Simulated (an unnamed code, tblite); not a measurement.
# AlGaN2 with GFN2-xTB from a Python script

These are simulated results from tblite 0.8.0, not measurements. The cell was built from a prototype and was relaxed with r2SCAN in plane waves (unnamed code). It may be hypothetical. All runs are without spin polarisation.

The symmetry is P-4m2 (No. 115, tetragonal); a = 3.138 Å, c = 4.423 Å in the conventional setting, 10.89 Å³ an atom. Al has 4 N at 1.89 Å; N has 2 Al at 1.89 Å and 2 Ga at 1.95 Å; Ga has 4 N at 1.95 Å.

tblite solves periodic systems at the zone centre alone, so the script builds a cluster of 3×3×2 conventional cells (72 atoms), which folds in a coarse mesh of k points.

run.py reads:

```python
import json
from ase import Atoms
from ase.build import make_supercell
from ase.units import Bohr, GPa, Hartree
from tblite.interface import Calculator

atoms = Atoms(['Al', 'N', 'Ga', 'N'],
              cell=[[3.138469, 0.0, -0.0], [0.0, 3.138469, 0.0], [-0.0, 0.0, 4.422721]],
              scaled_positions=[[0.0, -0.0, -0.0], [-0.0, 0.5, 0.239093], [0.5, 0.5, 0.5], [0.5, 0.0, 0.760907]],
              pbc=True)
cluster = make_supercell(atoms, [[3, 0, 0], [0, 3, 0], [0, 0, 2]])
calc = Calculator('GFN2-xTB', cluster.numbers, cluster.positions / Bohr, lattice=cluster.cell[:] / Bohr, periodic=cluster.pbc)
calc.set('temperature', 0.02 / Hartree)
calc.set('max-iter', 150)
res = calc.singlepoint()
levels = res.get('orbital-energies') * Hartree
nv = round(res.get('orbital-occupations').sum() / 2)
cells = len(cluster) // len(atoms)
out = {'energy_per_cell': res.get('energy') * Hartree / cells, 'homo': levels[nv - 1], 'lumo': levels[nv],
       'stress': (-res.get('virial') * Hartree / cluster.get_volume() / GPa).tolist(), 'charges': res.get('charges')[:len(atoms)].tolist(), 'electrons': 2 * nv / cells}
json.dump(out, open('results.json', 'w'))
for key, value in out.items():
    print(key, value)
```

Command: `python run.py`.

The log:

```
------------------------------------------------------------
  cycle        total energy    energy error   density error
------------------------------------------------------------
      1     -138.5770845775  -1.3948972E+02   4.6058501E-01
      2     -144.4277086544  -5.8506241E+00   2.8430485E-01
      3     -147.1928937486  -2.7651851E+00   2.7339200E-01
      4     -149.3914818847  -2.1985881E+00   1.7364997E-01
      5     -149.2560114523   1.3547043E-01   5.4021225E-02
      6     -149.6021894035  -3.4617795E-01   2.7895027E-02
      7     -149.6064812900  -4.2918865E-03   1.3240743E-02
      8     -149.5950000535   1.1481237E-02   1.6183458E-02
      9     -149.6058240355  -1.0823982E-02   9.1128623E-03
     10     -149.6090038711  -3.1798356E-03   4.3629622E-03
     11     -149.6038408973   5.1629738E-03   9.6010241E-03
     12     -149.6071045823  -3.2636850E-03   6.2165684E-03
     13     -149.6097027295  -2.5981472E-03   1.5412024E-04
     14     -149.6097037807  -1.0512226E-06   9.5338109E-05
     15     -149.6097031220   6.5876313E-07   1.2119134E-04
     16     -149.6097043183  -1.1963578E-06   1.0969120E-05
     17     -149.6097043269  -8.5771035E-09   4.7497073E-06
------------------------------------------------------------

energy_per_cell -226.17152319062058
homo -12.315550825766774
lumo -9.8919551457802
stress [[-5.371153038180875, -5.062573339100147e-06, -1.0053107030805956e-05], [-5.062573339047555e-06, -5.371284580503791, -9.60042918955686e-06], [-1.0053107031649606e-05, -9.600429189656055e-06, -5.979935270416028]]
charges [0.5599261112689826, -0.3254394236677365, 0.0908923245733243, -0.32543996224550487]
electrons 16.0
```

The cycle table is in hartree for the whole cluster, and the lines after it are in eV (the energy for one cell). The printed stress is in GPa and positive in compression, and the pressure is its mean diagonal.

GFN2-xTB gives a gap of 2.42 eV. On the same cell, plane-wave PBE (unnamed code, 8×8×6 k points and the special points) gives a gap of 2.85 eV and r2SCAN a gap of 3.37 eV; on shared hosts these took about 5.2 and 13 core-seconds on the 4-atom cell. Semilocal gaps usually lie below measured ones. xTB was fitted to molecules, so gaps, charges and pressures of solids can be far off, and the gap also depends on the size of the cluster.

The same script was run on cells scaled at fixed shape and fractional coordinates:

```tsv
volume (Å³/atom)	energy (meV/atom)	pressure (GPa, positive in compression)	gap (eV)
9.58	35.6	17.28	3.08
10.24	-4.9	3.53	2.73
10.89	0.0	-5.57	2.42
11.54	36.4	-11.88	2.15
12.20	94.2	-16.29	1.91
```

A Birch-Murnaghan fit puts the minimum at 10.47 Å³/atom, 3.9 % below the given cell, with a bulk modulus of 155 GPa at fixed shape.

xTB was fitted mostly to molecules, and a small cluster samples few k points, so gaps, pressures and kinks along a curve can be far from a solid's.
